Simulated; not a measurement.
Method: DFT PBE, scalar-relativistic, plane waves, PAW. All cells share a 420 eV cutoff and Γ-centred k meshes spaced at most about 0.3 Å⁻¹ (about 0.25 or finer for metals, 2π included). Spin is collinear.

Each guess is relaxed in cell and atoms at zero pressure, on a coarse mesh first where it starts far from rest and then on a converged one. The steps can't lower the symmetry of the start, but it can rise. Energies are static (0 K, no zero-point motion).

Two unrelaxed guesses for InTe3Mo:

A.

Space group Pm-3m (No. 221). a = 4.921 Å, b = 4.921 Å, c = 4.921 Å, α = 90.00°, β = 90.00°, γ = 90.00°
```tsv
atom	site	symmetry	x	y	z
In	1b	m-3m	0.5000	0.5000	0.5000
Te	3c	4/mm.m	0.0000	0.5000	0.5000
Mo	1a	m-3m	0.0000	0.0000	0.0000
```

B.

Space group P4/mmm (No. 123). a = 6.177 Å, b = 6.177 Å, c = 4.481 Å, α = 90.00°, β = 90.00°, γ = 90.00°
| atom | site | symmetry | x | y | z |
| --- | --- | --- | --- | --- | --- |
| In | 1b | 4/mmm | 0.0000 | 0.0000 | 0.5000 |
| Te | 2f | mmm. | 0.0000 | 0.5000 | 0.0000 |
| Te | 1d | 4/mmm | 0.5000 | 0.5000 | 0.5000 |
| Mo | 1c | 4/mmm | 0.5000 | 0.5000 | 0.0000 |

Question: Which guess leads to the lower structure, and by how much?

Answer: B ends lower, by 0.89 eV/atom. A: Pm-3m at 23.8 Å³/atom → Pm-3m (antiperovskite type) at 35.8 Å³/atom; B: P4/mmm at 34.2 Å³/atom → Pm-3m (antiperovskite type) at 31.4 Å³/atom. Counting Te atoms around In and Mo (those within 1.25 times the shortest such distance or 1.15 times the sum of covalent radii, 1.27 where that leaves under three; the shortest distance is added where it exceeds 1.18 times the sum of covalent radii), the end of A has In 6, Mo 12 from 4.0 Å and the end of B has In 12 from 3.8 Å, Mo 6. End of A. Conventional cell: a = 5.636 Å. In is surrounded by 6 Te at 2.82 Å; around Mo lie 12 Te at 3.99 Å; Te is surrounded by 2 In at 2.82 Å, 4 Mo at 3.99 Å and 8 Te at 3.99 Å. End of B. Conventional cell: a = 5.393 Å. Around In lie 12 Te at 3.81 Å; around Te lie 2 Mo at 2.70 Å, 4 In at 3.81 Å and 8 Te at 3.81 Å; Mo has 6 Te at 2.70 Å.

Ends held by symmetry can be saddle points. Neither end is the lowest form computed: that has space group R3m (No. 160) and lies 129 meV/atom below the better end. Even the lowest of the cells shown lies +0.28 eV/atom against the elements. These runs have no spin–orbit coupling, which can matter for Te. Another magnetic order may lie lower. Some types were kept out of the candidates beforehand, so the set may lack a known form.
